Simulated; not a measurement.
Method: DFT PBE, scalar-relativistic, plane waves, PAW. All cells share a 420 eV cutoff and Γ-centred k meshes spaced at most about 0.3 Å⁻¹ (about 0.25 or finer for metals, 2π included). No spin polarisation.

Temperature and zero-point effects are left out.

Two relaxed structures of Mg3Zn2Te5:

A.

```xyz
10
Lattice="-2.0816 2.0816 14.8412 2.0816 -2.0816 14.8412 2.0816 2.0816 -14.8412" Properties=species:S:1:pos:R:3 pbc="T T T"
Mg    0.0000    0.0000   20.7891
Mg    0.0000    0.0000    8.8934
Mg    0.0000    0.0000   14.8412
Zn    0.0000    0.0000   26.7614
Zn    0.0000    0.0000    2.9211
Te    0.0000    0.0000   23.7867
Te    0.0000    0.0000   11.8874
Te    0.0000    0.0000    0.0000
Te    0.0000    0.0000   17.7951
Te    0.0000    0.0000    5.8958
```

B.

```xyz
10
Lattice="-2.0835 2.0835 14.8035 2.0835 -2.0835 14.8035 2.0835 2.0835 -14.8035" Properties=species:S:1:pos:R:3 pbc="T T T"
Mg    0.0000    0.0000   17.7970
Mg    0.0000    0.0000   11.8100
Mg    0.0000    0.0000    0.0000
Zn    0.0000    0.0000    5.9778
Zn    0.0000    0.0000   23.6293
Te    0.0000    0.0000   20.7852
Te    0.0000    0.0000    8.8218
Te    0.0000    0.0000   26.5668
Te    0.0000    0.0000   14.8035
Te    0.0000    0.0000    3.0403
```

Task: Which arrangement of the elements on these sites is preferred, and by what margin?

Result: They are level within the accuracy (under 1 meV/atom apart). The two share one framework of sites and differ in which element sits where. A has Mg and Zn ordered on rock salt sites, space group I4/mmm (No. 139), 25.7 Å³/atom and no gap on its mesh; B has Mg and Zn ordered on rock salt sites, space group I4/mmm (No. 139), 25.7 Å³/atom and no gap. Counting Te atoms around Mg and Zn (those within 1.25 times the shortest such distance or 1.15 times the sum of covalent radii, 1.27 where that leaves under three), A and B both have Mg 6, Zn 6. Both come from invented guesses.

The k mesh leaves some 4 meV/atom of noise in the energy of each metallic cell. Spin–orbit coupling, which can matter for Te, is left out.
